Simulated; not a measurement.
# Be2B: vibrational, elastic and dielectric response

Program: an electronic-structure code. Level of theory: DFT LDA, scalar-relativistic, plane waves, PAW. These are calculated values, not measurements.

### Step 1. Starting point

Symmetry: Fm-3m, No. 225, cubic system. The conventional cell has a = 4.670 Å, b = 4.670 Å, c = 4.670 Å, α = 90.00°, β = 90.00°, γ = 90.00°. Be (site symmetry -43m) has 4 B at 2.02 Å as nearest neighbours. Around B (site symmetry m-3m) lie 8 Be at 2.02 Å.

Coordinates:

```cif
data_structure
_symmetry_space_group_name_H-M 'Fm-3m'
_symmetry_Int_Tables_number 225
_cell_length_a 4.6700
_cell_length_b 4.6700
_cell_length_c 4.6700
_cell_angle_alpha 90.000
_cell_angle_beta 90.000
_cell_angle_gamma 90.000
_cell_volume 101.85
loop_
_atom_site_label
_atom_site_type_symbol
_atom_site_symmetry_multiplicity
_atom_site_Wyckoff_symbol
_atom_site_fract_x
_atom_site_fract_y
_atom_site_fract_z
_atom_site_occupancy
Be1 Be 8 c 0.25000 0.75000 0.75000 1
B1 B 4 a 0.00000 0.00000 0.00000 1
```

The structure comes from the Crystallography Open Database.

(A quick probe on a coarse mesh, which set the mesh and smearing, is not shown.)

### Step 3. A loose first relaxation

Input file input.yaml:

```yaml
crystal:
  lattice:
    - [0.0, 2.335, 2.335]
    - [2.335, 0.0, 2.335]
    - [2.335, 2.335, 0.0]
  atoms:
    - { symbol: Be, position: [0.25, 0.25, 0.25] }
    - { symbol: Be, position: [0.75, 0.75, 0.75] }
    - { symbol: B, position: [0.0, 0.0, 0.0] }
basis:
  ecutwfc: 420
kpoints:
  mp_grid: { grid: [8, 8, 8] }
hamiltonian:
  xc: lda
scf:
  occupations: { method: gaussian, width: 0.1 }
output:
  forces: true
  stress: true
  eigenvalues: true
relax:
  adjacent_minimum: "off"
  f_tol: 0.05
  max_steps: 80
  cell: { stress_tol: 0.5 }
```

Started as:

```sh
> dft run input.yaml --threads 1 --pin off --max-ram 2560MiB --backend cpu --events-out ev --progress --plain --runs-dir out
```

What time and memory should one allow on 1 thread of an Arm CPU, shared host?

About 3.6 s, with a peak of 0.26 GiB.
